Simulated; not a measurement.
**Tb3Si2F: competing structures**

All numbers below come from an electronic-structure code, DFT PBE, scalar-relativistic, plane waves, PAW, and for the lanthanide a 4f-in-core norm-conserving potential. Settings: cutoff 690 eV, Γ-centred meshes spaced at most about 0.3 Å⁻¹, and about 0.25 Å⁻¹ or finer for metals (2π included), Gaussian smearing. No spin polarisation.

Energies over the elements count from the elements' standard structures at the same level (F₂ as a molecule), with no fitted energy shifts.

These are static total energies at zero pressure. Larger cells and other orderings weren't all tried, so the list isn't exhaustive.

Invented guesses were relaxed alike, and ends that match in structure were merged. ΔE counts from the first row. Coordination counts Si or Tb atoms around F (for each partner element, those within 1.25 times its shortest distance or 1.15 times the sum of covalent radii, where it is the nearest in units of that sum or under 1.3; the shortest distance is added where it exceeds 1.18 times the sum of covalent radii). The ends were matched against large subsets of the Crystallography Open Database and the Materials Project, so a missing match doesn't prove that a structure is unreported.

```json
{"#": "1", "reached from": "random cell", "type and space group": "P6/mmm (No. 191)", "atoms": "6", "Å³/atom": "29.6", "coordination": "F 6 from 3.6 Å", "ΔE (meV/atom)": "0", "gap on mesh (eV)": "0.00", "in databases": "no match"}
{"#": "2", "reached from": "LaSi2Rh3 type (P6/mmm)", "type and space group": "P6/mmm (No. 191)", "atoms": "6", "Å³/atom": "30.4", "coordination": "F 12 from 4.2 Å", "ΔE (meV/atom)": "133", "gap on mesh (eV)": "0.00", "in databases": "no match"}
{"#": "3", "reached from": "random cell", "type and space group": "P6/mmm (No. 191)", "atoms": "6", "Å³/atom": "34.9", "coordination": "F 2", "ΔE (meV/atom)": "655", "gap on mesh (eV)": "0.00", "in databases": "no match"}
{"#": "4", "reached from": "random cell", "type and space group": "P6/mmm (No. 191)", "atoms": "6", "Å³/atom": "32.0", "coordination": "F 2", "ΔE (meV/atom)": "727", "gap on mesh (eV)": "0.00", "in databases": "no match"}
```

The lowest: Space group P6/mmm (No. 191), hexagonal, a = 7.206 Å, c = 3.943 Å. Tb is surrounded by 4 Si at 2.87 Å, 4 Tb at 3.60 Å and 2 F at 3.60 Å; Si has 6 Tb at 2.87 Å; around F lie 6 Tb at 3.60 Å and 2 F at 3.94 Å (long against the sum of covalent radii). Its energy over the elements is −0.64 eV/atom. A negative formation energy is needed for stability but isn't enough: competing phases decide. An observed structure of this formula, if there is one, may be missing.

```yaml
crystal:
  lattice:
    - [7.20565, 0.00000, 0.00000]
    - [-3.60282, 6.24027, 0.00000]
    - [0.00000, 0.00000, 3.94339]
  atoms:
    - { symbol: Tb, position: [0.50000, 0.00000, 0.00000] }
    - { symbol: Tb, position: [0.00000, 0.50000, 0.00000] }
    - { symbol: Tb, position: [0.50000, 0.50000, 0.00000] }
    - { symbol: Si, position: [0.33333, 0.66667, 0.50000] }
    - { symbol: Si, position: [0.66667, 0.33333, 0.50000] }
    - { symbol: F, position: [0.00000, 0.00000, 0.00000] }
```

The second: Space group P6/mmm (No. 191), hexagonal, a = 7.465 Å, c = 3.779 Å. Tb is surrounded by 4 Si at 2.87 Å, 6 Tb at 3.73–3.78 Å and 4 F at 4.18 Å; around Si lie 6 Tb at 2.87 Å, 2 Si at 3.78 Å, 3 Si at 4.31 Å and 3 F at 4.31 Å; F has 2 F at 3.78 Å, 12 Tb at 4.18 Å and 6 Si at 4.31 Å (long against the sum of covalent radii). The shortest distance is 2.87 Å (Tb–Si) in the first and 2.87 Å (Tb–Si) in the second. Cells relaxed within their symmetry can be saddle points. Some structure types and database cells were kept out of the candidates from the start, so a known form may be missing.

The lanthanide is trivalent by construction, without f bands, f moments or other valences. The reference runs of the other elements, and any phases without the lanthanide, used 420 eV, which shifts energies against them by under 10 meV/atom. The lanthanide's reference is the lowest of its hcp, dhcp and fcc cells.
